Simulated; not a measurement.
Level of theory: DFT PBE, scalar-relativistic, plane waves, PAW. All cells share a 420 eV cutoff and Γ-centred k meshes spaced about 0.3 Å⁻¹ or finer (0.25 for metals, 2π included). No spin polarisation.

Relaxed structures of CaLu₂Pd₃C₃, with energies over the first row. Coordination counts C atoms around Ca, Lu and Pd (those within 1.25 times the shortest such distance or 1.15 times the sum of covalent radii; a plus sign parts nearer from farther groups; the shortest distance is added where it is long for a bond; a slash parts the counts of unlike sites).

```json
{"#": "1", "form": "P-62m", "sites": "Ca 1a; Lu 2d; Pd 3f; C 3g", "V (Å³/atom)": "15.3", "coordination": "Ca 6, Lu 3, Pd 2+4 from 3.2 Å", "ΔE (meV/atom)": "0"}
{"#": "2", "form": "P-6m2", "sites": "Ca 1a; Lu 1e, 1d; Pd 3k; C 1b, 2h", "V (Å³/atom)": "19.8", "coordination": "Ca 2, Lu 2/6 from 3.5 Å, Pd 1", "ΔE (meV/atom)": "236"}
```

A further structure, relaxed alike:

```
CELL_PARAMETERS angstrom
7.38767 0.00000 0.00000
-3.69384 6.39791 0.00000
0.00000 0.00000 3.90999
ATOMIC_POSITIONS crystal
Ca 0.00000 0.00000 0.50000
Lu 0.33333 0.66667 0.00000
Lu 0.66667 0.33333 0.00000
Pd 0.37659 0.00000 0.50000
Pd 0.62341 0.62341 0.50000
Pd 0.00000 0.37659 0.50000
C 0.35895 0.00000 0.00000
C 0.64105 0.64105 0.00000
C 0.00000 0.35895 0.00000
```

**Question.** Place it among the others.

**Answer.** It falls between rows 1 and 2, 173 meV/atom above row 1, with space group P-62m (No. 189) and 20.5 Å³/atom. Counting C atoms around Ca, Lu and Pd, this cell has Ca 6 from 3.3 Å, Lu 3, Pd 2 and row 1 has Ca 6, Lu 3, Pd 2+4 from 3.2 Å. Row 1 holds C–C units of three or more atoms (shortest 1.49 Å); in this cell the shortest C–C distance is 3.91 Å. Ca has 3 Pd at 2.78 Å and 6 C at 3.29 Å; Lu has 3 C at 2.37 Å, 6 Pd at 3.03 Å and 2 Lu at 3.91 Å; Pd has 2 C at 1.96 Å, 1 Ca at 2.78 Å and 4 Lu at 3.03 Å; C has 2 Pd at 1.96 Å, 2 Lu at 2.37 Å and 2 Ca at 3.29 Å.

Trial moments fell under 0.15 μB along the way in P-62m and P-6m2; another start might hold them. Cells relaxed within their symmetry can be saddle points.

Wall times, where recorded: PBE single point (3 runs, 9 atoms), 1.7 to 3.1 min each on one thread; PBE cell relaxation (3 runs, 9 atoms), 5.2 to 10 min each on one thread; PBE phonon run, 14 min on 3 threads. They ran on Intel Xeon at 2.5 GHz (Skylake/Cascade Lake). Launch command of the longest: `dft run input.yaml --threads 3 --pin off --max-ram 7680MiB --backend cpu --events-out ev --progress --plain --runs-dir out`. This isn't a like-for-like benchmark. The hosts were shared, so the times are rough. The program was a development build.
